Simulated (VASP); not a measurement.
# VN in VASP: work function with r2SCAN

Aim: the work function of VN with r2SCAN.

All numbers are computed with VASP 6.6.1; they aren't measurements. Logs are shortened: lines on timing, memory, paths and dates and some standing lists are left out, and cuts for length are marked.

## Step 1: The structure

The cell holds a slab with vacuum, 8 atoms: a = 2.903 Å, b = 2.903 Å, c = 20.159 Å, α = 90.00°, β = 90.00°, γ = 90.00°.

The cell was built by a generator and needn't be a form met in nature.

## Step 2: Work function, r2SCAN

The input, INCAR:

```
ALGO     = Normal         # electronic algorithm
DIPOL    = 0.5 0.5 0.500
EDIFF    = 1E-7           # SCF threshold, eV
ENCUT    = 520            # plane-wave cutoff, eV
IDIPOL   = 3            
ISIF     = 2              # what is computed and relaxed
ISMEAR   = 1              # smearing method
KPAR     = 2            
LASPH    = T              # aspherical terms in the spheres
LCHARG   = T              # write CHGCAR
LDIPOL   = T            
LMIXTAU  = T            
LREAL    = F              # projectors in reciprocal space
LVACPOTAV= T            
LVHAR    = T            
LWAVE    = F              # write WAVECAR
METAGGA  = R2SCAN         # meta-GGA
NELM     = 100            # most SCF steps
PREC     = Accurate       # precision mode
SIGMA    = 0.1            # smearing width, eV
```

The input, KPOINTS:

```
k-points
0
Gamma
  13 13 1
```

The input, POSCAR:

```
VN                                      
1.0
    2.9033097700      0.0000000000      0.0000000000
    0.0000000000      2.9033097700      0.0000000000
    0.0000000000      0.0000000000     20.1588500000
  V               N             
     4     4
Direct
     0.0000000000000000    0.0000000000000000    0.3531290596616020
     0.5000000000000000    0.5000000000000000    0.4430623817667493
     0.0000000000000000    1.0000000000000000    0.5569376182332507
     0.5000000000000000    0.5000000000000000    0.6468709403383981
     0.5000000000000000    0.5000000000000000    0.3400535777712517
     0.0000000000000000    0.0000000000000000    0.4495883607949432
     0.5000000000000000    0.5000000000000000    0.5504116392050569
     0.0000000000000000    1.0000000000000000    0.6599464222287488
```

Potentials or basis: VASP PAW PBE potentials, release 64 (V_sv, N).

Command:

```console
> cat potpaw_PBE.64/V_sv/POTCAR potpaw_PBE.64/N/POTCAR > POTCAR
> mpirun -np 2 vasp_std > vasp.out
```

OUTCAR:

```text
EDIFF = 1E-7
   ENCUT = 520
   ISIF = 2
   ISMEAR = 1
   LASPH = T
   LREAL = F
   METAGGA = R2SCAN
   NELM = 100
   PREC = Accurate

 ion  position               nearest neighbor table
   1  0.000  0.000  0.353-   6 1.94   5 2.07   5 2.07   5 2.07   5 2.07   2 2.74   2 2.74   2 2.74
                             2 2.74
   2  0.500  0.500  0.443-   6 2.06   6 2.06   6 2.06   6 2.06   5 2.08   7 2.16   1 2.74   1 2.74
                             1 2.74   1 2.74
   3  0.000  0.000  0.557-   7 2.06   7 2.06   7 2.06   7 2.06   8 2.08   6 2.16   4 2.74   4 2.74
                             4 2.74   4 2.74
   4  0.500  0.500  0.647-   7 1.94   8 2.07   8 2.07   8 2.07   8 2.07   3 2.74   3 2.74   3 2.74
                             3 2.74
   5  0.500  0.500  0.340-   1 2.07   1 2.07   1 2.07   1 2.07   2 2.08
   6  0.000  0.000  0.450-   1 1.94   2 2.06   2 2.06   2 2.06   2 2.06   3 2.16
   7  0.500  0.500  0.550-   4 1.94   3 2.06   3 2.06   3 2.06   3 2.06   2 2.16
   8  0.000  0.000  0.660-   4 2.07   4 2.07   4 2.07   4 2.07   3 2.08

  LATTYP: Found a simple tetragonal cell.
 ALAT       =     2.9033097700
 C/A-ratio  =     6.9434030803

  Lattice vectors:

 A1 = (   2.9033097700,   0.0000000000,   0.0000000000)
 A2 = (   0.0000000000,   2.9033097700,   0.0000000000)
 A3 = (   0.0000000000,   0.0000000000,  20.1588500000)

Analysis of symmetry for initial positions (statically):
=====================================================================
 Subroutine PRICEL returns:
 Original cell was already a primitive cell.

 Routine SETGRP: Setting up the symmetry group for a
 simple tetragonal supercell.

 Subroutine GETGRP returns: Found 16 space group operations
 (whereof  8 operations were pure point group operations)
 out of a pool of 16 trial point group operations.

The static configuration has the point symmetry C_4v.
 The point group associated with its full space group is D_4h.

Analysis of symmetry for dynamics (positions and initial velocities):
=====================================================================
 Subroutine PRICEL returns:
 Original cell was already a primitive cell.

 Routine SETGRP: Setting up the symmetry group for a
 simple tetragonal supercell.

 Subroutine GETGRP returns: Found 16 space group operations
 (whereof  8 operations were pure point group operations)
 out of a pool of 16 trial point group operations.

The dynamic configuration has the point symmetry C_4v.
[... 122 lines left out ...]
   PSTRESS=    0.0 pullay stress
   NELECT =      72.0000    total number of electrons
   NUPDOWN=      -1.0000    fix difference up-down
   EMIN   =  10.00;   EMAX   =-10.00  energy-range for DOS
   EFERMI =   0.00;   METHOD = LEGACY
   ISMEAR =     1;   SIGMA  =   0.10  broadening in eV -4-tet -1-fermi 0-gaus
   EFERMI_NEDOS =   21; number of points for ismear=-14 and -15
   IALGO  =     38    algorithm
   IMIX   =      4    mixing-type and parameters
     AMIX     =   0.40;   BMIX     =  1.00
     AMIX_MAG =   1.60;   BMIX_MAG =  1.00
  volume/ion in A,a.u.               =      21.24       143.34
  Fermi-wavevector in a.u.,A,eV,Ry     =   1.229612  2.323630 20.571276  1.511946
  Thomas-Fermi vector in A             =   2.364493
   LORBIT       =      0    0 simple, 1 ext, 2 COOP (PROOUT), +10 PAW based schemes
   METAGGA = R2SCAN    functional components
   LHFCALC =     F    Hartree Fock is set to
   AEXX    =    0.0000 exact exchange contribution
   IVDW    =     0    specifies the selected vdW correction
   LEPSILON=     F    determine dielectric tensor
   LRPA    =     F    only Hartree local field effects (RPA)
 non-spin polarized calculation
 Methfessel and Paxton  Order N= 1 SIGMA  =   0.10
  energy-cutoff  :      520.00
  volume of cell :      169.92
 maximum number of plane-waves:      4619
 NGX is ok and might be reduce to    24
   NGX = 11   NGY = 11   NGZ = 75

 dipolmoment           0.000000      0.000000      0.000000 electrons x Angstroem

 number of electron      71.9999992 magnetization

 dipolmoment           0.000000      0.000000     -0.000000 electrons x Angstroem

 Free energy of the ion-electron system (eV)
  ---------------------------------------------------
  ext. energy  EPLUGINS =         0.00000000
  ---------------------------------------------------
  free energy    TOTEN  =      -101.45472417 eV

  energy without entropy =     -101.45868427  energy(sigma->0) =     -101.45604420

 E-fermi :   2.6892     XC(G=0):  -6.7598

 val. band max:        2.6542454315   @ k =   0.0000   0.0000   0.0000
 cond. band min:       2.7149660947   @ k =   0.1538   0.0769   0.0000
 fundamental gap:      0.0607206632
 Fermi energy:         2.6892268650

 k-point     1 :       0.0000    0.0000    0.0000
  band No.  band energies     occupation
      1     -65.2637      2.00000
      2     -65.2518      2.00000
      3     -65.1608      2.00000
      4     -65.1484      2.00000
      5     -38.0952      2.00000
      6     -38.0417      2.00000
[... 1093 lines left out ...]
     42       4.0842     -0.00000
     43       4.1869     -0.00000

 [... further k-points ...]

------------------------ aborting loop because EDIFF is reached ----------------------------------------

  FORCE on cell =-STRESS in cart. coord.  units (eV):
  Direction    XX          YY          ZZ          XY          YZ          ZX
  --------------------------------------------------------------------------------------
  -------------------------------------------------------------------------------------
  Total       -8.8152471     -8.8152471     -0.1099708      0.0000000      0.0000000      0.0000000
  in kB      -83.1175187    -83.1175187     -1.0368971      0.0000000      0.0000000      0.0000000
  external PRESSURE =     -55.7573115 kB  Pullay stress =       0.0000000 kB

 VOLUME and BASIS-vectors are now :
 -----------------------------------------------------------------------------
  energy-cutoff  :      520.00
  volume of cell :      169.92
      direct lattice vectors                 reciprocal lattice vectors
     2.903309770  0.000000000  0.000000000     0.344434483  0.000000000  0.000000000
     0.000000000  2.903309770  0.000000000     0.000000000  0.344434483  0.000000000
     0.000000000  0.000000000 20.158850000     0.000000000  0.000000000  0.049606004

 POSITION                                       TOTAL-FORCE (eV/Angst)
 -----------------------------------------------------------------------------------
      0.00000      0.00000      7.11868        -0.000000     -0.000000     -0.000720
      1.45165      1.45165      8.93163        -0.000000     -0.000000     -0.004352
      0.00000      0.00000     11.22722         0.000000      0.000000      0.004352
      1.45165      1.45165     13.04017        -0.000000      0.000000      0.000720
      1.45165      1.45165      6.85509        -0.000000     -0.000000      0.003873
      0.00000      0.00000      9.06318        -0.000000      0.000000      0.003896
      1.45165      1.45165     11.09567        -0.000000     -0.000000     -0.003896
      0.00000      0.00000     13.30376        -0.000000      0.000000     -0.003873
 -----------------------------------------------------------------------------------
    total drift:                                0.000000     -0.000000     -0.000000

  FREE ENERGIE OF THE ION-ELECTRON SYSTEM (eV)
  ---------------------------------------------------
  free  energy   TOTEN  =      -101.4547241691 eV

  energy  without entropy=     -101.4586842685  energy(sigma->0) =     -101.45604420

 vacuum level on the upper side and lower side of the slab         6.401         6.401
```

It took 9.6 min on 2 MPI ranks of Intel Xeon 6975P-C (Granite Rapids), shared host; peak memory 0.41 GiB.

What came out:

* Free energy: -101.4547 eV
* Largest force: 0.004 eV/Å
* Work function of the upper face: 3.71 eV
* Work function of the lower face: 3.71 eV

Forces in eV/Å, atoms in the order of the input:
```
V    0.000  0.000 -0.001
V    0.000  0.000 -0.004
V    0.000  0.000  0.004
V    0.000  0.000  0.001
N    0.000  0.000  0.004
N    0.000  0.000  0.004
N    0.000  0.000 -0.004
N    0.000  0.000 -0.004
```

Caveat: the bands computed are all filled at some k points, so no gap is given; the PAW data sets were made with another functional, which shifts forces and pressure a little; the run has no spin polarisation.
